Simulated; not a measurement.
RbCl built on the CsCl prototype, relaxed with r2SCAN in a PAW code: it is cubic, Pm-3m (No. 221); conventional cell a = 3.932 Å, 30.41 Å³ an atom. Rb is surrounded by 8 Cl at 3.41 Å; Cl is surrounded by 8 Rb at 3.41 Å. The cell was then strained (x, y and z are the cube axes), with the atoms relaxed again; stress is positive in compression. (Calculated; spin-unpolarised; the phase may be known or hypothetical.)

- Uniaxial +1.76 % along x, other directions held: r2SCAN's stress changes by -0.76 GPa along the strain and -0.14 GPa across it.
- Isotropic +1.15 % on every length: the pressure changes by -0.65 GPa, and the HSE06 gap (M → Γ) goes from 6.323 to 6.160 eV.
- Uniaxial strain of +1.63 % along [111], atoms relaxed: the xy stress changes by -0.081 GPa.

**Estimate C₁₁, C₁₂ and the bulk modulus from the uniaxial step.** With compression positive, C₁₁ ≈ −Δσ∥/ε = (+0.76)/(+0.0176) = 43 GPa and C₁₂ ≈ (+0.14)/(+0.0176) = 8 GPa; B = (C₁₁ + 2C₁₂)/3 = 20 GPa. A one-sided step carries third-order terms: it reads low by some per cent.

**What bulk modulus does the isotropic step give?** Δ ln V = 3 ln(1.0115) = +0.0343, so B ≈ −ΔP/Δ ln V = 19 GPa, against 20 GPa from C₁₁ and C₁₂; one-sided steps of finite size carry third-order terms.

**Give the volume deformation potential of that gap and its pressure coefficient.** a_V = ΔE_g/Δ ln V = (-0.163)/(+0.0343) = -4.75 eV; dE_g/dP = −a_V/B = +251 meV/GPa, with HSE06's gap and r2SCAN's modulus.

**Estimate C₄₄.** A strain ε along [111] has ε_xy = ε/3 = +0.00543, an engineering shear of 2ε/3, so C₄₄ ≈ −Δσ_xy/(2ε/3) = 7 GPa, atoms relaxed.

The meshes of the hybrids are coarse, so their gaps aren't converged to the digits shown.

Time and hardware: 10 timed runs behind this (inputs of 2 atoms) took 1.6 to 23 s of wall time each (median 6.6 s), on 2 to 4 threads of Arm Neoverse N1 (where recorded). Of these: r2SCAN single point (4 runs), 2.3 to 8.7 s each on 2 to 4 threads; r2SCAN relaxation, 9.3 s on 2 threads; HSE06 single point (2 runs), 18 to 23 s each on 2 to 4 threads. This isn't a like-for-like benchmark. Some hosts were shared, so the times are rough. The program was a development build.
